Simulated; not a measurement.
The computed numbers are results of PBEsol, scalar-relativistic (no spin polarisation) in a plane-wave PAW code at 600 eV, Γ-centred 12×12×12 mesh, 0.05 eV Gaussian smearing; PAW files: the program's generated set soft_2.

A compound XC2 has these computed properties.

```json
{
  "Space group": "I4/mmm (No. 139)",
  "Conventional cell": "a = 4.038 Å, b = 4.038 Å, c = 6.752 Å, α = 90.00°, β = 90.00°, γ = 90.00°",
  "Volume": "18.35 Å³/atom",
  "Band gap": "zero (metallic)",
  "Density of states at the Fermi level": "0.32 states/(eV·atom)",
  "f electrons (orthogonalised atomic orbitals)": "X 0.48",
  "Formation energy from the elements (0 K, uncorrected)": "-0.05 eV/atom",
  "Bulk modulus (Birch–Murnaghan)": "90 GPa",
  "Pressure derivative B0′": "4.6"
}
```

Sites: X on 2a, C on 4e.

Question: Which element is X?
A. Ac
B. Pa
C. Th
D. Fr

Answer: A. X is Ac, so the compound is AcC2.

The cell came from substitution into a structure type; whether the compound takes it is for experiment to say.

No spin–orbit coupling, a notable omission for heavy elements. The cell is a metal with an odd number of electrons, and spin polarisation wasn't tried.

Wall time of the runs with 3 atoms in the input, where recorded: PBEsol single point, 24 s; PBEsol fixed-volume relaxation (4 runs), 23 to 36 s each. They ran on 4 threads of Intel Xeon Platinum 8259CL (Skylake/Cascade Lake), where recorded. This isn't a like-for-like benchmark. Some hosts were shared, so the times are rough. The program was a development build.
